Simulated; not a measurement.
All numbers below come from DFT PBE, scalar-relativistic, plane waves, PAW. Settings: cutoff 420 eV, Γ-centred meshes spaced at most about 0.3 Å⁻¹ (2π included), Gaussian smearing. No spin polarisation.

These are static total energies at zero pressure.

Two relaxed structures of Mg3S2:

A.

Space group P6_3/mmc (No. 194). a = 3.695 Å, b = 3.695 Å, c = 17.736 Å, α = 90.00°, β = 90.00°, γ = 120.00°
```tsv
atom	site	symmetry	x	y	z
Mg	4f	3m.	0.3333	0.6667	0.8301
Mg	2a	-3m.	0.0000	0.0000	0.0000
S	4f	3m.	0.6667	0.3333	0.9144
```

B.

Space group R-3m:H (No. 166). a = 3.661 Å, b = 3.661 Å, c = 25.730 Å, α = 90.00°, β = 90.00°, γ = 120.00°
```json
{"atom": "Mg", "site": "3a", "symmetry": "-3m", "x": "0.0000", "y": "0.0000", "z": "0.0000"}
{"atom": "Mg", "site": "6c", "symmetry": "3m", "x": "0.3333", "y": "0.6667", "z": "0.8820"}
{"atom": "S", "site": "6c", "symmetry": "3m", "x": "0.6667", "y": "0.3333", "z": "0.7258"}
```

Question: Which would you expect to be lower, and how large is the difference?

Answer: B is lower, by 47 meV/atom. A has space group P6_3/mmc (No. 194), 21.0 Å³/atom and a gap of 0.35 eV on its mesh; B has the anti-tetradymite type, space group R-3m (No. 166), 19.9 Å³/atom and a gap of 0.14 eV. The denser one is the lower, and pressure would at first widen the difference. In A, Mg on a site of symmetry 3m is surrounded by 3 S at 2.61 Å and 1 Mg at 2.84 Å; Mg on a site of symmetry -3m is surrounded by 6 S at 2.62 Å; S is surrounded by 6 Mg at 2.61–2.62 Å. In B, Mg on a site of symmetry -3m is surrounded by 6 S at 2.60 Å; around Mg on a site of symmetry 3m lie 3 S at 2.60 Å; S is surrounded by 6 Mg at 2.60 Å. Both come from invented guesses.

Kohn–Sham gaps at this level usually fall short of measured ones. Cells relaxed within their symmetry can be saddle points.
